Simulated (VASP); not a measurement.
The system is Mg2TeS.

```
CELL_PARAMETERS angstrom
2.17131 1.25360 7.06313
-2.17131 1.25360 7.06313
0.00000 -2.50721 7.06313
ATOMIC_POSITIONS crystal
Mg 0.88283 0.88283 0.88283
Mg 0.36711 0.36711 0.36711
Te 0.49957 0.49957 0.49957
S 0.00050 0.00050 0.00050
```

The cell was built by a generator and needn't be a form met in nature.

| Item | Value |
| --- | --- |
| Program | VASP 6.6.1 |
| Task | relaxation of cell and atoms |
| Functional | PBE |
| Potentials or basis | VASP PAW PBE potentials, release 64 (Mg, Te, S) |
| Cutoff | 520 eV |
| k mesh | 4 × 4 × 4 |
| Occupations | gaussian, width 0.15 eV |
| Spin | no spin polarisation |

At the start: pressure -0.4 GPa; volume 28.84 Å³/atom.

Q: How do energy, volume and symmetry change on relaxing?

A: Over 4 steps the energy falls by 4.7 meV/atom and the volume is 28.29 Å³/atom (-1.9 %); space group R3m (No. 160, to 0.05 Å).

Step by step:
```
step  energy change (eV)  largest force (eV/Å)  pressure (GPa)  volume (Å³)
   1              0.0000                0.3601           -0.42       115.35
   2             -0.0104                0.2251           -0.08       114.09
   3             -0.0140                0.1425            0.45       112.52
   4             -0.0187                0.0503            0.19       113.18
```

Final structure:
```yaml
crystal:
  lattice:
    - [2.15244, 1.24271, 7.05191]
    - [-2.15244, 1.24271, 7.05191]
    - [0.00000, -2.48542, 7.05191]
  atoms:
    - { symbol: Mg, position: [0.88542, 0.88542, 0.88542] }
    - { symbol: Mg, position: [0.36548, 0.36548, 0.36548] }
    - { symbol: Te, position: [0.49790, 0.49790, 0.49790] }
    - { symbol: S, position: [0.00119, 0.00119, 0.00119] }
```

Caveat: the k mesh is coarse (spacing up to 0.42 Å⁻¹), so the values aren't converged.

The PBE cell relaxation behind this (4 atoms in its input) took 24 s of wall time on one MPI rank of Intel Xeon 6975P-C (Granite Rapids). Command: `mpirun -np 1 vasp_std > vasp.out`. The host was shared, so the time is rough.
